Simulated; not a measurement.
A trial form of ZrCl

The calculation used DFT PBE, scalar-relativistic, plane waves, PAW. Cutoff 420 eV, Gaussian smearing, Γ-centred meshes. Cell and atoms relax first on a coarse mesh and then on a finer one. In between, the cell is made exact in the group found at 0.06 Å. In metals the finer mesh still leaves noise of several meV/atom or more. The steps can't lower the symmetry of their start. No spin polarisation in the relaxation; trial moments died out in a coarse test.

Recipe of this trial structure of ZrCl: random cell by space group and Wyckoff sites (C2/m, No. 12). Its size is a rough estimate.

```cif
data_structure
_symmetry_space_group_name_H-M 'C2/m'
_symmetry_Int_Tables_number 12
_cell_length_a 6.2127
_cell_length_b 4.2389
_cell_length_c 4.6498
_cell_angle_alpha 90.000
_cell_angle_beta 119.621
_cell_angle_gamma 90.000
_cell_volume 106.45
loop_
_atom_site_label
_atom_site_type_symbol
_atom_site_symmetry_multiplicity
_atom_site_Wyckoff_symbol
_atom_site_fract_x
_atom_site_fract_y
_atom_site_fract_z
_atom_site_occupancy
Zr1 Zr 2 c 0.00000 0.00000 0.50000 1
Cl1 Cl 2 a 0.00000 0.00000 0.00000 1
```

The zero of energy is the elements' standard structures at the same level (Cl₂ as a molecule); no fitted shifts are applied.

Question: Describe the relaxed structure.

Answer: The symmetry goes from C2/m (No. 12) to R-3m (No. 166). The volume per atom shrinks by 28.1 %, from 26.6 to 19.1 Å³. The shortest distance goes from 2.32 Å (Zr–Cl) to 2.85 Å (Zr–Cl). The energy falls by about 0.81 eV/atom (the start's value is from the coarse mesh). The end is written in a standard setting, so origin, axes and order of atoms can differ from the start's. Conventional cell: a = 3.192 Å, c = 13.008 Å. Zr has 6 Cl at 2.85 Å and 6 Zr at 3.19 Å; around Cl lie 6 Zr at 2.85 Å and 6 Cl at 3.19 Å.

```
Zr Cl
1.0
     1.59607    0.92149    4.33600
    -1.59607    0.92149    4.33600
     0.00000   -1.84299    4.33600
Zr Cl
1 1
Direct
  0.50000 0.50000 0.50000
  0.00000 0.00000 0.00000
```

Question: How does it come out in energy, and is it a metal?

Answer: The energy over the elements is −0.69 eV/atom. The gap on the 24×24×24 mesh of the 2-atom cell is 0 eV (a metal).

It lies below the elements, which doesn't yet make it stable against other compounds or structures.

The last run used Gaussian smearing of 0.10 eV. An odd number of electrons in the primitive cell allows no gap without spin; a larger cell or a magnetic state could open one. A structure relaxed within its symmetry needn't be a true minimum.

Wall-clock times with 2 atoms in the input, where recorded: PBE single point (2 runs), 4.1 to 7.6 s each; PBE cell relaxation (2 runs), 64 s to 8 min each. They ran on one thread of Intel Xeon at 2.5 GHz (Skylake/Cascade Lake). Launch command: `dft run input.yaml --threads 1 --pin off --max-ram 2560MiB --backend cpu --events-out ev --progress --plain --runs-dir out`. Each time covers all that its run computed. The hosts were shared, so the times are rough. The program was a development build.
